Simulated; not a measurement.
Computed with DFT PBE, scalar-relativistic, plane waves, PAW. Settings: cutoff 420 eV, Γ-centred meshes spaced at most about 0.3 Å⁻¹, and about 0.25 Å⁻¹ or finer for metals (2π included), Gaussian smearing. No spin polarisation in the final relaxations.

Temperature and zero-point effects are left out. All come from trial cells, and lower structures may exist.

Question: Which of these relaxed structures of As2O5 is the lowest in energy?
A. Space group I4/mmm (No. 139), tetragonal, a = 4.978 Å, c = 8.451 Å. As has 5 O at 1.74–1.80 Å; around O on a site of symmetry 2/m lie 2 As at 1.80 Å; O on a site of symmetry 4/mmm is surrounded by 2 As at 1.74 Å.
B. Space group C2 (No. 5), monoclinic, a = 8.842 Å, b = 4.521 Å, c = 4.606 Å, β = 112.1°. Around As lie 3 O at 1.73–1.78 Å and 2 O at 1.89–1.90 Å; O on a site of symmetry 1 is surrounded by 1 As at 1.73 Å and 1 As at 1.90 Å; O on a second site of symmetry 1 has 1 As at 1.74 Å and 1 As at 1.89 Å; O on a site of symmetry 2 has 2 As at 1.78 Å.

Answer: B. It has space group C2 (No. 5); the next, A, with space group I4/mmm (No. 139), lies 271 meV/atom higher. Counting O atoms around As (those within 1.25 times the shortest such distance or 1.15 times the sum of covalent radii), the lowest and the next both have As 5.

Cells relaxed within their symmetry can be saddle points. The C2 cell of As2O5 came from shaking the I4/mmm one. The part of the Crystallography Open Database at hand lists As2O5 in space groups No. 19, 92; no cell shown has one of them. Some types were kept out of the candidates beforehand, so the set may lack a known form.

Run times: of two of the runs behind this (PBE cell relaxation; inputs of 7 atoms), the shorter needed 81 s of wall time and the longer 4 min, on one thread of Arm Neoverse V2. Launch command: `dft run input.yaml --threads 1 --pin off --max-ram 2560MiB --backend cpu --events-out ev --progress --plain --runs-dir out`. The hosts were shared with other jobs. The program was a development build.
